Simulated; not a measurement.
The calculation used an electronic-structure code, DFT PBE, scalar-relativistic, plane waves, PAW. Settings: cutoff 420 eV, Γ-centred meshes spaced at most about 0.3 Å⁻¹, and about 0.25 Å⁻¹ or finer for metals (2π included), Gaussian smearing. No spin polarisation.

Temperature and zero-point effects are left out.

Problem. Order these relaxed structures of LuHf₄O by energy, lowest first, with the energy over the lowest of them.
A.

Space group P4/mmm (No. 123). a = 3.012 Å, b = 3.012 Å, c = 13.453 Å, α = 90.00°, β = 90.00°, γ = 90.00°
| atom | site | symmetry | x | y | z |
| --- | --- | --- | --- | --- | --- |
| Lu | 1b | 4/mmm | 0.0000 | 0.0000 | 0.5000 |
| Hf | 2h | 4mm | 0.5000 | 0.5000 | 0.3182 |
| Hf | 2h | 4mm | 0.5000 | 0.5000 | 0.8944 |
| O | 1a | 4/mmm | 0.0000 | 0.0000 | 0.0000 |

B.

Space group P4/mmm (No. 123). a = 4.069 Å, b = 4.069 Å, c = 8.165 Å, α = 90.00°, β = 90.00°, γ = 90.00°
```
atom  site  symmetry       x       y       z
  Lu    1d     4/mmm  0.5000  0.5000  0.5000
  Hf    4i      2mm. 0.5000  0.0000  0.8240
   O    1a     4/mmm  0.0000  0.0000  0.0000
```

C.

Space group P-6m2 (No. 187). a = 7.051 Å, b = 7.051 Å, c = 3.165 Å, α = 90.00°, β = 90.00°, γ = 120.00°
| atom | site | symmetry | x | y | z |
| --- | --- | --- | --- | --- | --- |
| Lu | 1a | -6m2 | 0.0000 | 0.0000 | 0.0000 |
| Hf | 1c | -6m2 | 0.3333 | 0.6667 | 0.0000 |
| Hf | 3k | mm2 | 0.5255 | 0.4745 | 0.5000 |
| O | 1e | -6m2 | 0.6667 | 0.3333 | 0.0000 |

Solution. C (0 meV/atom), A (38 meV/atom), B (249 meV/atom). Counting Hf or Lu atoms around O (for each partner element, those within 1.25 times its shortest distance or 1.15 times the sum of covalent radii, where it is the nearest in units of that sum or under 1.3): C has O 6; A has O 8; B has O 8. All come from invented guesses.

These runs have no spin–orbit coupling, which can matter for Hf. A magnetic state wasn't ruled out in cells without spin, among them P-6m2, P4/mmm at 20.3 Å³/atom, P4/mmm at 22.5 Å³/atom. Cells relaxed within their symmetry can be saddle points. Some candidate types were left out of the draw beforehand, so a known form may be missing.
